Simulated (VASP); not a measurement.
Here is a VASP 6.6.1 calculation.

Contents of INCAR:

```
PREC     = Accurate       # precision mode
ENCUT    = 520            # plane-wave cutoff, eV
EDIFF    = 1E-7           # SCF threshold, eV
ISMEAR   = 0              # smearing method
SIGMA    = 0.1            # smearing width, eV
LREAL    = False          # projectors in reciprocal space
LASPH    = True           # aspherical terms in the spheres
NELM     = 80             # most SCF steps
ALGO     = Normal         # electronic algorithm
ISIF     = 2              # what is computed and relaxed
LWAVE    = False          # write WAVECAR
LCHARG   = True           # write CHGCAR
GGA      = PE             # functional
LELF     = True           # ELF
LVHAR    = True         
NBANDS   = 24             # bands
```

The input KPOINTS:

```
Automatic mesh
0
Gamma
  6 6 6
```

Contents of POSCAR:

```
CuH3
1.0
    0.0000000000      2.7793681742      2.7793681742
    2.7793681742      0.0000000000      2.7793681742
    2.7793681742      2.7793681742      0.0000000000
Cu H
2 6
Direct
    0.2500000000      0.2500000000      0.2500000000
    0.7500000000      0.7500000000      0.7500000000
    0.7777517699      0.2222482301      0.2222482301
    0.2222482301      0.7777517699      0.7777517699
    0.2222482301      0.7777517699      0.2222482301
    0.7777517699      0.2222482301      0.7777517699
    0.2222482301      0.2222482301      0.7777517699
    0.7777517699      0.7777517699      0.2222482301
```

Potentials or basis: VASP PAW PBE potentials, release 64 (Cu, H).

Run with:

```console
$ cat potpaw_PBE.64/Cu/POTCAR potpaw_PBE.64/H/POTCAR > POTCAR
$ mpirun -np 1 vasp_std > vasp.out
```

Question: Predict the pressure.

Answer: -0.1 GPa.

Question: Estimate the band gap on the k mesh.

Answer: None (metal or under the smearing width).

Forces on the atoms (eV/Å):
```
Cu   0.000  0.000  0.000
Cu   0.000  0.000  0.000
H   -0.008  0.000  0.000
H    0.008  0.000  0.000
H    0.000 -0.008  0.000
H    0.000  0.008  0.000
H    0.000  0.000 -0.008
H    0.000  0.000  0.008
```

Run time: the PBE single point behind this (8 atoms in its input) took 12 s of wall time on one MPI rank of Intel Xeon 6975P-C (Granite Rapids). The host was shared with other jobs.
